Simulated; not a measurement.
# Charge transition levels of Cu started on an In site in bixbyite In2O3 (first site at 0.534, 0.500, 0.250 in fractions of the cell)

Supercell of 80 atoms (a = 10.161 Å, b = 10.161 Å, c = 10.161 Å, α = 90.00°, β = 90.00°, γ = 90.00°), the single k point (¼, ¼, ¼) without its symmetry partners, the program with PAW and plane waves, without spin–orbit coupling. Each charge state was relaxed with PBEsol; other functionals are single points on PBEsol atoms; where several starts ran, each row takes the lowest. The valence top and gap of the host come from its small cell on a dense mesh, with the band extrema sought between the mesh points, lined up by the mean potential. Energies hold the monopole and alignment terms (assumed dielectric constant 9) and put the Fermi level at the host's valence top.

PBEsol (host gap 1.04 eV):

| charge | energy less that of q = +1 (eV) | moment (μB) | nearest atoms to the placed atom or the middle of the vacant sites (Å) |
| --- | --- | --- | --- |
| +1 | 0.000 | 1.0 | O 1.91, O 1.91, O 1.99, O 1.99, O 2.21, O 2.21 |
| 0 | 0.199 | 0 (no spin) | O 1.87, O 1.88, O 2.00, O 2.00, O 2.45, O 2.46 |
| −1* | 1.397 | 1.0 | O 1.97, O 1.97, O 2.14, O 2.15, O 2.41, O 2.41 |
| −2* | 3.948 | 0.1 | O 1.99, O 2.00, O 2.16, O 2.25, O 2.36, O 2.42 |

(1) Where do the PBEsol transition levels lie? A level (q/q′) is [E(q′) − E(q)]/(q − q′).

HSE06 (host gap 2.59 eV):

```tsv
charge	energy less that of q = +1 (eV)	moment (μB)	nearest atoms to the placed atom or the middle of the vacant sites (Å)
+1	0.000	1.0	O 1.91, O 1.91, O 1.99, O 1.99, O 2.21, O 2.21
−1	1.665	1.0	O 1.97, O 1.97, O 2.14, O 2.15, O 2.41, O 2.41
```

(2) Where do the HSE06 transition levels lie? A level (q/q′) is [E(q′) − E(q)]/(q − q′).

* the charge sits partly or wholly in a band of the host, so this cell can't place a level with this state, and a match or miss with it says little.

A level within a few tenths of an eV of an edge may be shallow, or near the edge only because that functional's gap is too small. A cell of this size at one k point can't place a shallow carrier.

Semilocal functionals tend to spread a hole or an electron that a hybrid traps, and a hybrid on PBEsol atoms lacks the distortion that traps it.

By PBEsol the host's top filled band at this k point lies 0.03 eV below the valence top and its lowest empty band 1.07 eV above the conduction edge. A charge in those bands shifts the levels by as much, and the point-charge term doesn't apply to it.

A level outside the gap means that one of its two charge states isn't stable for a Fermi level in the gap, in this cell.

Answers

(1) Among the charges computed, from the valence top: (+1/0) at 0.20 eV; (0/−1) at 1.20 eV (with a starred state), above the gap; (−1/−2) at 2.55 eV (with a starred state), above the gap.

(2) Among the charges computed, from the valence top: (+1/−1) at 0.83 eV, across charges that are missing here (it is a level only if those are never the lowest).

Wall time of the runs, where recorded: PBEsol single point (5 runs), 1.5 to 18 s each on 2 to 8 threads, plus one NVIDIA GB300 GPU for 3 of the runs; PBEsol relaxation (4 runs, 80 atoms), 9.4 to 15 s each on one NVIDIA H100 GPU, with 4 threads; HSE06 single point (7 runs), 3.9 s to 9.6 min each on 2 to 8 threads, plus one NVIDIA GB300 or H100 GPU for 5 of the runs. They ran on 2 to 8 threads of AMD EPYC 7R13 or Arm Neoverse V2 (where recorded), plus one NVIDIA GB300 or H100 GPU for 12 of the runs. This isn't a like-for-like benchmark. Some machines were shared with other jobs. The program was a development build.
